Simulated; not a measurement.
Computed with DFT PBE, scalar-relativistic, plane waves, PAW. Settings: cutoff 420 eV, Γ-centred meshes spaced at most about 0.3 Å⁻¹ (2π included), Gaussian smearing. No spin polarisation in the final relaxations.

Temperature and zero-point effects are left out. All come from trial cells, and lower structures may exist.

Question: Order these relaxed structures of Be2ZnO3 by energy, lowest first, with the energy over the lowest of them.
A.

```xyz
6
Lattice="-1.4221 1.4221 6.3293 1.4221 -1.4221 6.3293 1.4221 1.4221 -6.3293" Properties=species:S:1:pos:R:3 pbc="T T T"
Be    0.0000    0.0000   10.4069
Be    0.0000    0.0000    2.2517
Zn    0.0000    0.0000    6.3293
O     0.0000    1.4221    4.9764
O     1.4221    0.0000    3.1647
O     0.0000    1.4221    1.3530
```

B.

```xyz
12
Lattice="2.8732 0.0000 0.0000 -1.4366 2.4883 0.0000 0.0000 0.0000 14.4873" Properties=species:S:1:pos:R:3 pbc="T T T"
Be    0.0000    1.6589    2.5708
Be    0.0000    1.6589   11.9735
Be    1.4366    0.8294    4.7299
Be    1.4366    0.8294    9.8144
Zn    0.0000    1.6589    7.3046
Zn    1.4366    0.8294    0.0610
O     0.0000    1.6589    4.1882
O     0.0000    1.6589    9.2776
O     0.0000    1.6589   13.5800
O     1.4366    0.8294    2.0339
O     1.4366    0.8294    6.3364
O     1.4366    0.8294   11.4318
```

C.

```xyz
6
Lattice="-1.4057 1.4057 5.9619 1.4057 -1.4057 5.9619 1.4057 1.4057 -5.9619" Properties=species:S:1:pos:R:3 pbc="T T T"
Be    0.0000    0.0000    8.1341
Be    0.0000    0.0000    3.7898
Zn    0.0000    0.0000    0.0000
O     0.0000    0.0000    2.1479
O     0.0000    0.0000    9.7760
O     0.0000    0.0000    5.9619
```

D.

```xyz
6
Lattice="2.7236 0.0000 0.0000 -1.3618 2.3587 0.0000 0.0000 0.0000 6.9065" Properties=species:S:1:pos:R:3 pbc="T T T"
Be    0.0000    1.5724    4.5038
Be    1.3618    0.7862    2.4027
Zn    0.0000    0.0000    0.0000
O     1.3618    0.7862    5.5053
O     0.0000    0.0000    3.4533
O     0.0000    1.5724    1.4013
```

Answer: A (0 meV/atom), B (54 meV/atom), D (412 meV/atom), C (487 meV/atom). Forms: A Be and Zn ordered on zinc blende sites, I-4m2; B Be and Zn ordered on wurtzite sites, P6_3mc; D Be and Zn ordered on rock salt sites, P-3m1; C Be and Zn ordered on rock salt sites, I4/mmm. Counting O atoms around Be and Zn (those within 1.25 times the shortest such distance or 1.15 times the sum of covalent radii; a plus sign parts nearer from farther groups): A has Be 4, Zn 4; B has Be 4, Zn 4; D has Be 6, Zn 6; C has Be 1+4, Zn 6.

Cells relaxed within their symmetry can be saddle points. The I-4m2 cell of Be2ZnO3 came from shaking the P-3m1 one. Some candidate types were left out of the draw beforehand, so a known form may be missing.

Run times: 4 of the runs behind this (PBE cell relaxation; inputs of 6 to 12 atoms) took 15 to 80 s of wall time each, on one thread of Arm Neoverse V2. Launch command: `dft run input.yaml --threads 1 --pin off --max-ram 2560MiB --backend cpu --events-out ev --progress --plain --runs-dir out`. The hosts were shared, so the times are rough. The program was a development build.
